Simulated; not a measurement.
## LaB2Rh3: settings compared

input.yaml:

```yaml
crystal:
  lattice:
    - [2.784063, 4.80638, 0.0]
    - [2.784063, -4.80638, 0.0]
    - [0.019662, 0.0, -3.218394]
  atoms:
    - { symbol: La, position: [0.0, 0.0, 0.0] }
    - { symbol: Rh, position: [0.5, 0.5, 0.5] }
    - { symbol: Rh, position: [0.5, 0.0, 0.5] }
    - { symbol: Rh, position: [0.0, 0.5, 0.5] }
    - { symbol: B, position: [0.336, 0.664, 0.0] }
    - { symbol: B, position: [0.664, 0.336, 0.0] }
  symmetry: { tolerance: 0.0003 }
kpoints:
  mp_grid: { grid: [4, 4, 6], shift: [0, 0, 0] }
magnetization:
  spin_polarized: false
scf:
  occupations: { method: fermi_dirac }
hamiltonian:
  pseudopotentials: { kind: paw }
  xc: pbe
basis:
  ecutwfc: 420
output:
  forces: true
  stress: true
  eigenvalues: true
```

The command:

```bash
dft run input.yaml --threads 1 --pin off --max-ram 2560MiB --backend cpu --events-out ev --progress --plain --runs-dir out
```

Origin of the cell: a known structure type with other elements, at an estimated volume, so it need not be a known compound.

The smearing width isn't typed, so it takes its default of 0.1 eV.

Output of this run (shortened):

```
Pseudopotentials: kind: paw
Pseudopotential: La, paw, valence charge 11, recommended cutoff 420 eV (normal), La.paw
Pseudopotential: Rh, paw, valence charge 17, recommended cutoff 420 eV (normal), Rh.paw
Pseudopotential: B, paw, valence charge 3, recommended cutoff 420 eV (normal), B.paw
Functional definition: PBE
  exchange = pbe_x(kappa = kappa, mu = beta*pi^2/3)
  correlation = pbe_c(beta = beta)
Crystal: 6 atoms, lattice volume = 86.132 Å³
Basis set: ecut = 420 eV, 1695 PW (Γ), exchange–correlation on 80×80×48 points (8 copies of the dense FFT grid, shifted against one another)
Bands: 41, of which v1, the nominal top of the filled ones, is band 34 counted from 1 (33 counted from 0)
Symmetry: 4 space group operations
Space group: C2/m (ITA 12), of the structure as read, at distance tolerance 1.3e-3 Å
[… 7 lines left out …]
Initial density: superposition of atomic densities (neutral atoms: chi_scale 0, normalization atom), corrected by the library's trained network
Functional: x = pbe(κ = 0.804, μ = 0.219515), c = pbe(β = 0.066725)
SCF iter   1: F=—  HF=-25774.581412 eV  Δρ=5.85e-3  dr2=2.81e-2
SCF iter   2: F=—  HF=-25774.579205 eV  Δρ=2.18e-3  dr2=2.92e-3
SCF iter   3: F=—  HF=-25774.579179 eV  Δρ=5.67e-4  dr2=1.85e-4
SCF iter   4: F=—  HF=-25774.579191 eV  Δρ=9.80e-5  dr2=5.77e-6
SCF iter   5: F=—  HF=-25774.579183 eV  Δρ=2.42e-5  dr2=5.29e-7
SCF iter   6: F=-25774.579183 eV  HF=-25774.579183 eV  Δρ=5.70e-6  dr2=2.57e-8
SCF 1 converged in 6 iterations: F = -25774.579183 eV  dr2 = 2.57e-8
SCF converged after 6 iterations
Free energy (F): -25774.579183 eV
Harris-Foulkes:  -25774.579183 eV  (|F-HF|=1.32e-8)
Internal energy: -25774.489673 eV  (E = F + TS)
E sigma→0 (E₀):  -25774.534428 eV
Entropy (-TS):   -0.089509 eV (-14.918 meV/atom)
Fermi energy:    17.007831 eV
--- Per-component energies (eV) ---
  E_band       = -428.035494
  E_kinetic    = 2003.440568
  E_local      = -6646.233536  (includes V_loc(G=0)·N_el)
  E_nonlocal   = 1182.730560
  E_hartree    = 2487.540684
  E_xc         = -868.997730
  E_vxc        = -1059.306487  (∫ρ·V_xc dr)
  E_paw        = -16335.205342  (= ΣΔE_a)
  E_vpaw       = -883.754824  (= ΣTr[D̂ρ^β])
  E_aug_tail   = 0.002638  (compensation charges beyond the density's cutoff)
  E_ewald      = -7597.767516
  E_smearing   = -0.089509  (= −TS)
  Σ components = -25774.579183   (vs F -25774.579183, Δ=0.00e0)
--- Forces (eV/Å), atoms counted from 1 ---
  atom   1  La     0.000000     0.000000     0.000000
  atom   2  Rh     0.000000     0.000000     0.000000
  atom   3  Rh     0.000000     0.000000    -0.000000
  atom   4  Rh     0.000000     0.000000    -0.000000
  atom   5  B      0.000000    -0.188528     0.000000
  atom   6  B      0.000000     0.188528     0.000000
  max |Σ_I F_I| component: 0.0 eV/Å
--- Stress (GPa, compression-positive) ---
       -7.279442       0.000000       0.445343
        0.000000      -6.779689       0.000000
        0.445344       0.000000      -6.884536
  P = ⅓ Tr σ = -6.9812 GPa (-69.812 kbar)
```

The same input was run again with these changes:

1. `kpoints.mp_grid.shift` [0, 0, 0] → [0.5, 0.5, 0.5]
2. `basis.ecutrho_ratio` default → 9; `kpoints.mp_grid.shift` [0, 0, 0] → [0.5, 0.5, 0.5]
3. `hamiltonian.dispersion` default → d3bjatm
4. `basis.ecutrho_ratio` default → 4

```csv
run,end,SCF iterations,P (GPa),max force component (eV/Å),moment (μB),ΔE(σ→0) (meV/atom)
base,converged,6,-6.98,0.189,–,0
1,converged,6,-6.76,0.125,–,14.55
2,converged,6,-6.76,0.125,–,14.56
3,converged,6,-11.15,0.188,–,–
4,converged,6,-6.98,0.189,–,0.00
```

Energies are compared only where functional, datasets, charge and starting cell are the same.

Caveats of the base run: no moments, though an odd count or open d shells may carry them; no spin-orbit coupling, though heavy elements are present; the k mesh is coarse if the cell is a metal.

Time of the base run: 3.3 s on 1 thread of Intel(R) Xeon(R) 6975P-C (Granite Rapids) (shared host), peak memory 0.48 GiB, from the program's own first density.
